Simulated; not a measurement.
Computed with DFT PBE, scalar-relativistic, plane waves, PAW. Cutoff 420 eV, Γ-centred meshes of about 0.25 Å⁻¹ or finer for metals and 0.3 Å⁻¹ for insulators (2π included), Gaussian smearing. No spin polarisation.

Relaxed structures of TaAl₅B, with energies over the first row. Coordination counts Al or Ta atoms around B (for each partner element, those within 1.25 times its shortest distance or 1.15 times the sum of covalent radii, where it is the nearest in units of that sum or under 1.3; a plus sign parts groups by distance over the sum of covalent radii).

| # | form | sites | V (Å³/atom) | coordination | ΔE (meV/atom) |
| --- | --- | --- | --- | --- | --- |
| 1 | P-3m1 | Ta 2c; Al 2d, 2c, 2d, 2d, 2d; B 2d | 15.5 | B 6 | 0 |
| 2 | P4/mmm | Ta 1a; Al 2h, 2g, 1d; B 1c | 15.7 | B 4+2 | 186 |

A further structure, relaxed alike:

```
Ta Al B
1.0
     1.82043  -18.59813    0.00000
     1.82043   18.59813    0.00000
     0.00000    0.00000    3.05264
Ta Al B
2 10 2
Direct
  0.46601 0.53399 0.25000
  0.53399 0.46601 0.75000
  0.76997 0.23003 0.75000
  0.23003 0.76997 0.25000
  0.69140 0.30860 0.75000
  0.92475 0.07525 0.75000
  0.07525 0.92475 0.25000
  0.61286 0.38714 0.75000
  0.15142 0.84858 0.25000
  0.38714 0.61286 0.25000
  0.84858 0.15142 0.75000
  0.30860 0.69140 0.25000
  0.98809 0.01191 0.75000
  0.01191 0.98809 0.25000
```

Q: Place it among the others.

A: It falls between rows 1 and 2, 26 meV/atom above row 1, with space group Cmcm (No. 63) and 14.8 Å³/atom. Counting Al or Ta atoms around B, this cell has B 6+1 and row 1 has B 6. This cell holds B–B chains (shortest 1.76 Å); row 1 holds B–B nets (shortest 1.72 Å). Ta is surrounded by 6 B at 2.50–2.51 Å, 5 Al at 2.83–2.93 Å, 4 Ta at 2.95–3.05 Å and 2 Ta at 3.64 Å; Al on its first site is surrounded by 12 Al at 2.78–3.05 Å; Al on its second site is surrounded by 12 Al at 2.78–3.05 Å; B has 2 B at 1.76 Å, 1 Al at 2.36 Å and 6 Ta at 2.50–2.51 Å; 3 more sites not described.

For metals, differences of a few meV/atom aren't resolved. Spin–orbit coupling, which can matter for Ta, is left out. With atoms moved at random, row 1 came back. Row 2 and the further cell had no clear such test and can be saddle points.

Wall time of the runs, where recorded: PBE cell relaxation (3 runs, 7 to 14 atoms), 45 s to 5 min each on one thread; PBE phonon run, 5.4 min on 3 threads. They ran on Intel Xeon Platinum 8488C (Sapphire Rapids). Launch command of the longest: `dft run input.yaml --threads 3 --pin off --max-ram 7680MiB --backend cpu --events-out ev --progress --plain --runs-dir out`. This isn't a like-for-like benchmark. The hosts were shared with other jobs. The program was a development build.
